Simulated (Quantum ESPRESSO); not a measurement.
A calculation with Quantum ESPRESSO 7.5 of CuO (ASE script, structure from a CIF):

The input run.py:

```python
import numpy as np
from ase.calculators.espresso import Espresso, EspressoProfile
import spglib
from ase import Atoms
from ase.io import read

atoms = read('CuO.cif')
cell, pos, num = spglib.standardize_cell((atoms.cell[:], atoms.get_scaled_positions(), atoms.numbers), to_primitive=True, symprec=1e-4)
atoms = Atoms(numbers=num, cell=cell, scaled_positions=pos, pbc=True)

input_data = {
    'control': {'calculation': 'scf', 'prefix': 'pwscf', 'outdir': './tmp', 'tprnfor': True, 'tstress': True, 'disk_io': 'nowf'},
    'system': {'ecutwfc': 55.0, 'ecutrho': 440.0, 'nbnd': 25, 'occupations': 'smearing', 'smearing': 'fd', 'degauss': 0.00367493},
    'electrons': {'conv_thr': 8e-10, 'electron_maxstep': 120, 'mixing_beta': 0.5},
}
pseudopotentials = {'O': 'O.pbe-n-kjpaw_psl.0.1.UPF', 'Cu': 'Cu.paw.z_11.ld1.psl.v1.0.0-low.upf'}
profile = EspressoProfile(command='pw.x', pseudo_dir='pseudo')
dft = Espresso(profile=profile, input_data=input_data, pseudopotentials=pseudopotentials, kpts=(8, 8, 6), koffset=(0, 0, 0))
atoms.calc = dft

print(f'energy {atoms.get_potential_energy():.8f} eV')
print('forces (eV/A)')
print(np.round(atoms.get_forces(), 6))
print('stress (eV/A^3, Voigt)')
print(np.round(atoms.get_stress(), 8))
print(f'Fermi level {dft.get_fermi_level():.4f} eV')
```

CuO.cif

```cif
data_CuO
_cell_length_a 3.42205097
_cell_length_b 3.42205097
_cell_length_c 4.26046148
_cell_angle_alpha 90.00000000
_cell_angle_beta 90.00000000
_cell_angle_gamma 90.00000000
_space_group_name_H-M_alt 'P4_2/mmc'
_space_group_name_Hall '-P 4c 2'
_space_group_IT_number 131
loop_
_space_group_symop_operation_xyz
'x,y,z'
'-x,-y,-z'
'-y,x,z+1/2'
'y,-x,-z+1/2'
'-x,-y,z'
'x,y,-z'
'y,-x,z+1/2'
'-y,x,-z+1/2'
'x,-y,-z'
'-x,y,z'
'-y,-x,-z+1/2'
'y,x,z+1/2'
'-x,y,-z'
'x,-y,z'
'y,x,-z+1/2'
'-y,-x,z+1/2'
loop_
_atom_site_label
_atom_site_type_symbol
_atom_site_symmetry_multiplicity
_atom_site_Wyckoff_symbol
_atom_site_fract_x
_atom_site_fract_y
_atom_site_fract_z
_atom_site_occupancy
Cu1 Cu 2 c 0.0000000000 0.5000000000 0.0000000000 1
O1 O 2 e 0.0000000000 0.0000000000 0.2500000000 1
```

Potentials or basis: SSSP 1.3 efficiency PBE.

Command:

```sh
$ OMP_NUM_THREADS=1 python run.py
```

Measurements of this composition are mostly on another form, of space group No. 15.

Problem. Write the same calculation in another form: native input, structure typed inline.

Solution. As run:

pw.in

```
&CONTROL
  calculation = 'scf'
  prefix = 'pwscf'
  outdir = './tmp'
  pseudo_dir = './pseudo'
  tprnfor = .true.
  tstress = .true.
  disk_io = 'low'
/
&SYSTEM
  ibrav = 0
  celldm(1) = 8
  nat = 4
  ntyp = 2
  ecutwfc = 55
  ecutrho = 440
  nbnd = 25
  occupations = 'smearing'
  smearing = 'fd'
  degauss = 0.00367493
/
&ELECTRONS
  conv_thr = 8d-10
  electron_maxstep = 120
  mixing_beta = 0.5
/
ATOMIC_SPECIES
Cu    63.5460 Cu.paw.z_11.ld1.psl.v1.0.0-low.upf
O     15.9990 O.pbe-n-kjpaw_psl.0.1.UPF
CELL_PARAMETERS alat
  0.8083423897262   0.0000000000000   0.0000000000000
  0.0000000000000   0.8083423897262   0.0000000000000
  0.0000000000000   0.0000000000000   1.0063881702147
ATOMIC_POSITIONS crystal
Cu     0.0000000000    0.5000000000    0.0000000000
Cu     0.5000000000    0.0000000000    0.5000000000
O      0.0000000000    0.0000000000    0.2500000000
O      0.0000000000    0.0000000000    0.7500000000
K_POINTS automatic
8 8 6 0 0 0
```

pp_density.in

```
&INPUTPP
  prefix = 'pwscf'
  outdir = './tmp'
  filplot = 'density.dat'
  plot_num = 0
/
&PLOT
  nfile = 1
  filepp(1) = 'density.dat'
  iflag = 3
  output_format = 6
  fileout = 'density.cube'
/
```

The input pp_potential.in:

```
&INPUTPP
  prefix = 'pwscf'
  outdir = './tmp'
  filplot = 'potential.dat'
  plot_num = 11
/
&PLOT
  nfile = 1
  filepp(1) = 'potential.dat'
  iflag = 3
  output_format = 6
  fileout = 'potential.cube'
/
```

Potentials or basis: SSSP 1.3 efficiency PBE.

Launch:

```bash
$ OMP_NUM_THREADS=1 pw.x -in pw.in > pw.out
$ OMP_NUM_THREADS=1 pp.x -in pp_density.in > pp_density.out
$ OMP_NUM_THREADS=1 pp.x -in pp_potential.in > pp_potential.out
```

Both were run:

|  | ASE script, structure from a CIF | native input, structure typed inline |
| --- | --- | --- |
| Pressure | -3.0 GPa | -3.0 GPa |
| Band gap on the k mesh | none (metal or under the smearing width) | none (metal or under the smearing width) |

Keys that steer only the numerical path or the files written may differ.

Caveat: the run has no spin polarisation; semilocal functionals often make such compounds metallic where correlation or magnetic order opens a gap, which also shifts bond lengths.

Of two timed runs behind this (PBE single point; inputs of 4 atoms), the shorter needed 45 s of wall time and the longer 47 s, on one thread of Arm Neoverse V2. The hosts were shared, so the times are rough.
